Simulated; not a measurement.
**Structures of Si$_{3}$Sb: which is lowest?**

Plane-wave DFT with scalar-relativistic PAW potentials, cutoff 500 eV, Γ-centred meshes chosen by cell and gap, Gaussian smearing with energies taken to zero width. Every cell was relaxed (cell and atoms) in a run of its own, within the symmetry of its start. Functional: r2SCAN.

Relaxed structures (starts from databases or built by putting these elements on another compound's sites):
A. Pm-3m, 4 atoms in the computed cell, a = 4.188 Å; sites (symmetry × multiplicity) Si 4/mm.m × 3, Sb m-3m × 1; start: built
B. Fm-3m, 4 atoms in the computed cell, a = 6.600 Å; sites (symmetry × multiplicity) Si -43m × 8 + m-3m × 4, Sb m-3m × 4; start: built

**Question.** Rank them by energy. Could pressure change the order?

**Answer.**
| structure | group | E − E(lowest) (meV/atom) | V (Å³/atom) | gap on mesh (eV) |
| --- | --- | --- | --- | --- |
| B | Fm-3m | 0.0 | 17.97 | 0.00 |
| A | Pm-3m | 47 | 18.36 | 0.00 |

B is lowest, 47 meV/atom under A. The lowest is also the densest of these, so pressure wouldn't bring one of the others in at first order. Other structures may lie lower than all of these, and vibrations aren't counted.

Spin-orbit coupling is left out, which matters for the bands of heavy elements.

Timing: of two timed runs behind this (r2SCAN cell relaxation; inputs of 4 atoms), the shorter took 48 s of wall time and the longer 61 s, on one thread of Arm Neoverse V2. Launch command: `dft run input.yaml --threads 1 --pin off --max-ram 2560MiB --backend cpu --events-out ev --progress --plain --runs-dir out`. The hosts were shared, so the times are rough. The program was a development build.
